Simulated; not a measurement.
**Energy ranking of TiSn₅ structures**

Computed with DFT PBE, scalar-relativistic, plane waves, PAW. Settings: cutoff 420 eV, Γ-centred meshes spaced at most about 0.3 Å⁻¹, and about 0.25 Å⁻¹ or finer for metals (2π included), Gaussian smearing. Spin is collinear in cells that carry moments; the others ran without spin or lost their moments.

Formation energies are uncorrected and refer to the elements' standard structures at the same level. The references include grey tin.

Temperature and zero-point effects are left out. The comparison covers the computed candidates alone. Another magnetic order may lie lower.

Invented guesses were relaxed alike, and ends that match in structure, energy and magnetic state were merged. ΔE counts from the first row. Coordination counts all near atoms (those within 1.25 times the shortest distance at each site; a plus sign parts nearer from farther groups; a slash parts the counts of unlike sites). The ends were matched against large subsets of the Crystallography Open Database and the Materials Project, so a missing match doesn't prove that a structure is unreported.

```csv
#,reached from,type and space group,atoms,Å³/atom,coordination,ΔE (meV/atom),gap on mesh (eV),moments,in databases
1,random cell,R-3m (No. 166),6,26.4,"Ti 2+6, Sn 8",0,0.00,"parallel, 1.1 μB",no match
2,ZrCu5 type (F-43m),F-43m (No. 216),6,27.3,"Ti 16, Sn 6+6/16",178,0.00,"parallel, 1.8 μB",no match
3,EuAg5 type (P6/mmm),P6/mmm (No. 191),6,29.3,"Ti 6+12, Sn 4+4/12",265,0.00,"parallel, 2.0 μB",no match
4,random cell,P4/mmm (No. 123),6,49.3,"Ti 6, Sn 2",370,0.00,none,no match
```

The lowest: Space group R-3m (No. 166), trigonal, a = 5.519 Å, c = 18.002 Å. Ti is surrounded by 2 Sn at 2.85 Å and 6 Sn at 3.19 Å; around Sn on a site of symmetry 3m lie 5 Sn at 3.03–3.20 Å and 3 Ti at 3.19 Å; Sn on a second site of symmetry 3m is surrounded by 1 Ti at 2.85 Å and 7 Sn at 3.03–3.20 Å; around Sn on a site of symmetry -3m lie 8 Sn at 3.12–3.19 Å. Its energy over the elements is +0.18 eV/atom. The separate elements lie lower, so it is unstable against them. An observed structure of this formula, if there is one, may be missing.

```cif
data_structure
_symmetry_space_group_name_H-M 'R-3m:H'
_symmetry_Int_Tables_number 166
_cell_length_a 5.5188
_cell_length_b 5.5188
_cell_length_c 18.0022
_cell_angle_alpha 90.000
_cell_angle_beta 90.000
_cell_angle_gamma 120.000
_cell_volume 474.84
loop_
_atom_site_label
_atom_site_type_symbol
_atom_site_symmetry_multiplicity
_atom_site_Wyckoff_symbol
_atom_site_fract_x
_atom_site_fract_y
_atom_site_fract_z
_atom_site_occupancy
Ti1 Ti 3 a 0.00000 0.00000 0.00000 1
Sn1 Sn 6 c 0.00000 0.00000 0.67344 1
Sn2 Sn 6 c 0.00000 0.00000 0.84178 1
Sn3 Sn 3 b 0.66667 0.33333 0.83333 1
```

The second: Space group F-43m (No. 216), cubic, a = 8.685 Å. Around Ti lie 16 Sn at 3.60–3.76 Å; around Sn on a site of symmetry -43m lie 12 Sn at 3.60 Å and 4 Ti at 3.76 Å; around Sn on a site of symmetry 3m lie 6 Sn at 3.06–3.08 Å, 3 Ti at 3.60 Å and 3 Sn at 3.60 Å. Counting all near atoms, the first has Ti 2+6, Sn 8 and the second has Ti 16, Sn 6+6/16. Cells relaxed within their symmetry can be saddle points. Some types were kept out of the candidates beforehand, so the set may lack a known form.
